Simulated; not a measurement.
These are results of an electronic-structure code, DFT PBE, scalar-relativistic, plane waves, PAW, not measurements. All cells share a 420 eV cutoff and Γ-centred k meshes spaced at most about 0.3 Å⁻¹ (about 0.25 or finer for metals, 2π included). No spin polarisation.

These are static total energies at zero pressure.

Two relaxed structures of SnGe3Te4:

A.

```xyz
8
Lattice="4.4382 0.0000 0.0000 0.0000 4.3130 0.0000 -0.1542 0.0000 12.4662" Properties=species:S:1:pos:R:3 pbc="T T T"
Sn    1.1123    0.0000   11.0026
Ge    3.4160    2.1565    7.8940
Ge    3.1702    2.1565    1.7625
Ge    0.7008    0.0000    4.7668
Te    0.9091    0.0000    7.6055
Te    3.3404    2.1565   10.7079
Te    3.2263    2.1565    4.5609
Te    1.2611    0.0000    1.5646
```

B.

```xyz
8
Lattice="4.3299 0.0000 0.0000 0.0000 4.3299 0.0000 0.0000 0.0000 12.2305" Properties=species:S:1:pos:R:3 pbc="T T T"
Sn    0.0000    0.0000    6.1152
Ge    0.0000    0.0000    0.0000
Ge    2.1649    2.1649    3.0071
Ge    2.1649    2.1649    9.2234
Te    0.0000    0.0000    2.9660
Te    2.1649    2.1649    6.1152
Te    0.0000    0.0000    9.2644
Te    2.1649    2.1649    0.0000
```

**Question.** Which is lower in energy, and by how much?

**Answer.** A is lower, by 14 meV/atom. A has Sn and Ge ordered on rock salt sites, space group Pm (No. 6), 29.8 Å³/atom and a gap of 0.44 eV on its mesh; B has Sn and Ge ordered on rock salt sites, space group P4/mmm (No. 123), 28.7 Å³/atom and no gap. Counting Te atoms around Ge and Sn (those within 1.25 times the shortest such distance or 1.15 times the sum of covalent radii, 1.27 where that leaves under three; a plus sign parts nearer from farther groups; a slash parts the counts of unlike sites), A has Sn 5+1, Ge 3+2/3+3 and B has Sn 6, Ge 6. The lower one is the more open, so pressure narrows the difference. In A, Sn has 5 Te at 3.03–3.11 Å and 1 Te at 3.40 Å; Ge on its first site has 3 Te at 2.81–2.91 Å and 3 Te at 3.32–3.34 Å; Te on its first site is surrounded by 3 Ge at 2.85–2.91 Å, 2 Ge at 3.32 Å and 1 Sn at 3.40 Å; 5 more sites not described. In B, Sn is surrounded by 6 Te at 3.06–3.15 Å; around Ge on a site of symmetry 4/mmm lie 6 Te at 2.97–3.06 Å; Te on a site of symmetry 4mm has 5 Ge at 2.97–3.06 Å and 1 Sn at 3.15 Å; 3 more sites not described. Both come from invented guesses. The lowest form computed isn't among them: it has Sn and Ge ordered on rock salt sites, space group R3m (No. 160), 29.4 Å³/atom and lies 10 meV/atom below the best shown.

The k mesh leaves some 4 meV/atom of noise in the energy of each metallic cell. Spin–orbit coupling, which can matter for Te, is left out. Kohn–Sham gaps at this level usually fall short of measured ones. The missing spin–orbit coupling can work the other way here. The zero gap of P4/mmm may come from the functional, which often closes small gaps. Cells relaxed within their symmetry can be saddle points. Some candidate types were left out of the draw beforehand, so a known form may be missing.
